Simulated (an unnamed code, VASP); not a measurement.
**CuO: VASP beside the unnamed code**

```
CELL_PARAMETERS angstrom
2.55255 0.00000 0.00000
0.00000 2.55255 0.00000
0.00000 0.00000 2.52703
ATOMIC_POSITIONS crystal
Cu 0.00000 0.00000 0.00000
O 0.50000 0.50000 0.50000
```

Measurements of this composition are mostly on another form, of space group No. 15.

Alike in both runs: functional PBE; k mesh 9 × 9 × 9; occupations fermi-dirac, width 0.05 eV; no spin polarisation.

```csv
,VASP,unnamed code
version,VASP 6.6.1,unnamed code
potentials or method,"VASP PAW PBE potentials, release 64 (Cu, O)",unnamed-code PAW
plane-wave cutoff (eV),520,420
valence electrons in the cell,17,25
task,single point,band structure
```

VASP gave:

```
gap on the k mesh at the Fermi level (eV)       : none
pressure (GPa)                                  : 23.9
largest component of the traceless stress (GPa) : 2.21
```

Q: Estimate the unnamed code's values.

A: gap on the k mesh at the Fermi level (eV): none; pressure (GPa): 23.7; largest component of the traceless stress (GPa): 2.22.

A gap of «none» marks a metal or a gap that the smearing closes. The two sets of potentials don't hold the same shells in valence.

Caveats: an odd number of electrons without spin polarisation forces a metal; a magnetic or distorted state may lie lower; the run has no spin polarisation; semilocal functionals often make such compounds metallic where correlation or magnetic order opens a gap, which also shifts bond lengths; so large a pressure means that the cell lies far from this level's equilibrium, or that cutoff or potentials fall short (VASP); the pressure holds a Pulay correction of +0.9 GPa for the finite cutoff (unnamed code).

How long it took:

- unnamed code: 1.5 s of wall time on 2 threads of an Arm Neoverse V1, started by `dft run input.yaml --threads 2 --pin off --max-ram 5632MiB --backend cpu --events-out ev --progress --plain --runs-dir out`.

Each time is that of a single run on a host shared with other jobs, which can slow it. A run may also have computed things that aren't shown. The unnamed code was a development build.
